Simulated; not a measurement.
A free-standing 2H monolayer of WTe2: a single-point calculation in a plane-wave code (PBE). The cell was relaxed with r2SCAN and then strained (in-plane biaxial +4.0 %), with the atoms relaxed again with r2SCAN; k points keep the names of the unstrained zone.

Input (YAML):
```yaml
crystal:
  lattice:
    - [3.7027892478, 0.0, 0.0]
    - [-1.8513946239, 3.2067095534, 0.0]
    - [0.0, 0.0, 31.6987057624]
  atoms:
    - { symbol: W, position: [0.3333333333, 0.6666666667, 0.2839232639] }
    - { symbol: Te, position: [0.6666666667, 0.3333333333, 0.3388859137] }
    - { symbol: Te, position: [0.6666666667, 0.3333333333, 0.2289606141] }
  periodic: [true, true, false]
kpoints:
  mp_grid: { grid: [12, 12, 1] }
  band_path:
    path: [[0.0, 0.0, 0.0], [0.5, 0.0, 0.0], [0.3333333333, 0.3333333333, 0.0]]
    npoints: 1
hamiltonian:
  xc: pbe
scf:
  occupations: { method: fermi_dirac, width: 0.02 }
  n_extra_bands: 4
output:
  forces: true
  stress: true
  eigenvalues: true
```

Run as `dft run input.yaml --threads 2 --pin off --max-ram 20275MiB --backend cpu --events-out ev --progress --plain --runs-dir out`. Wall time 7.7 s on 2 threads of AMD EPYC 7R13 Processor (Zen 3), on a shared host, load about 2.2 per core; peak host memory 0.8 GiB.

Main lines of the log:
```
scf.n_extra_bands = 4 over 23 filled bands (N_el = 46.0): the run solves 27 bands
Functional definition: PBE
Crystal: 3 atoms, lattice volume = 376.383 Å³
Basis set: ecut = 420 eV, 7413 PW (Γ)
Symmetry: 12 space group operations
Space group: P-6m2 (ITA 187)
k-points: 19 of 144 (time reversal used)
SCF 1 converged in 7 iterations: F = -24344.820037 eV  dr2 = 9.48e-9
SCF converged after 7 iterations
Free energy (F): -24344.820037 eV
Fermi energy:    -4.561722 eV
--- Forces (eV/Å), atoms counted from 1 ---
  atom   1  W       0.00000      0.00000      0.00000
  atom   2  Te      0.00000      0.00000      0.25833
  atom   3  Te      0.00000      0.00000    -0.25833
--- 2D stress c σ (N/m, compression-positive) ---
       -3.193525       0.000000       0.000000
        0.000000      -3.193525       0.000000
        0.000000       0.000000       0.000000
  P = ½ c Tr σ = -3.1935 N/m
```

bands.tsv, columns around the gap (it counts bands from 0):
```tsv
# k_distance	band_18	band_19	band_20	band_21	band_22	band_23	band_24	band_25	band_26
# fermi_ev = -4.561722
# [0, 0, 0] at k_distance = 0.000000
# [0.5, 0, 0] at k_distance = 0.979694
# [0.3333333333, 0.3333333333, 0] at k_distance = 1.545320
# levels_relative_to = fermi_ev
0.000	-2.414	-1.691	-1.463	-1.463	-0.399	2.413	2.413	2.731	2.731
0.980	-3.785	-2.836	-1.705	-1.224	-1.113	1.062	1.274	2.773	3.093
1.545	-4.106	-3.483	-3.132	-1.866	-0.351	0.350	2.105	2.247	3.783
```
In order the rows are Γ, M, K.

The PBE gap is direct at K: 0.70 eV. The mean in-plane stress at these positions is -3.19 N/m, compression counted positive. The largest force is 0.26 eV/Å.

The values are computed, spin-unpolarised, and not measurements.

No spin-orbit coupling is included; it can move band edges with weight on the heavy atoms by tenths of an eV.
